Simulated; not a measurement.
The calculation used DFT PBE, scalar-relativistic, plane waves, PAW. All cells share a 420 eV cutoff and Γ-centred k meshes spaced at most about 0.3 Å⁻¹ (2π included). No spin polarisation.

All energies are static (0 K, no zero-point motion).

Two forms of Sn2GeSe3 were relaxed alike.

A. Space group Cmcm (No. 63), orthorhombic, a = 4.202 Å, b = 12.006 Å, c = 12.696 Å. Around Sn lie 1 Se at 2.74 Å and 4 Se at 3.02–3.04 Å; around Ge lie 1 Se at 2.52 Å and 4 Se at 2.90 Å; Se on a site of symmetry m is surrounded by 1 Sn at 2.74 Å, 2 Ge at 2.90 Å and 2 Sn at 3.02 Å; around Se on a site of symmetry m2m lie 1 Ge at 2.52 Å and 4 Sn at 3.04 Å.

B. Space group I4/mmm (No. 139), tetragonal, a = 4.203 Å, c = 17.848 Å. Sn has 5 Se at 2.93–2.97 Å and 1 Se at 3.17 Å; around Ge lie 6 Se at 2.83–2.97 Å; Se on a site of symmetry 4mm has 1 Ge at 2.83 Å, 4 Sn at 2.97 Å and 1 Sn at 3.17 Å; around Se on a site of symmetry 4/mmm lie 2 Sn at 2.93 Å and 4 Ge at 2.97 Å.

Task: Which would you expect to be lower, and how large is the difference?

Result: A is lower, by 5 meV/atom. A has space group Cmcm (No. 63), 26.7 Å³/atom and a gap of 0.17 eV on its mesh; B has Sn and Ge ordered on rock salt sites, space group I4/mmm (No. 139), 26.3 Å³/atom and a gap of 0.17 eV. Counting Ge or Se atoms around Sn (for each partner element, those within 1.25 times its shortest distance or 1.15 times the sum of covalent radii, where it is the nearest in units of that sum or under 1.3), A has Sn 5 and B has Sn 6. Both come from invented guesses. The lowest form computed isn't among them: it has Sn and Ge ordered on rock salt sites, space group P-3m1 (No. 164), 26.1 Å³/atom and lies 6 meV/atom below the best shown.

Weakly bound directions are ill-defined at this level, which has no dispersion term (Cmcm), and this can change margins and order among such cells. Kohn–Sham gaps at this level usually fall short of measured ones. Cells relaxed within their symmetry can be saddle points. Some structure types and database cells were kept out of the candidates from the start, so a known form may be missing.
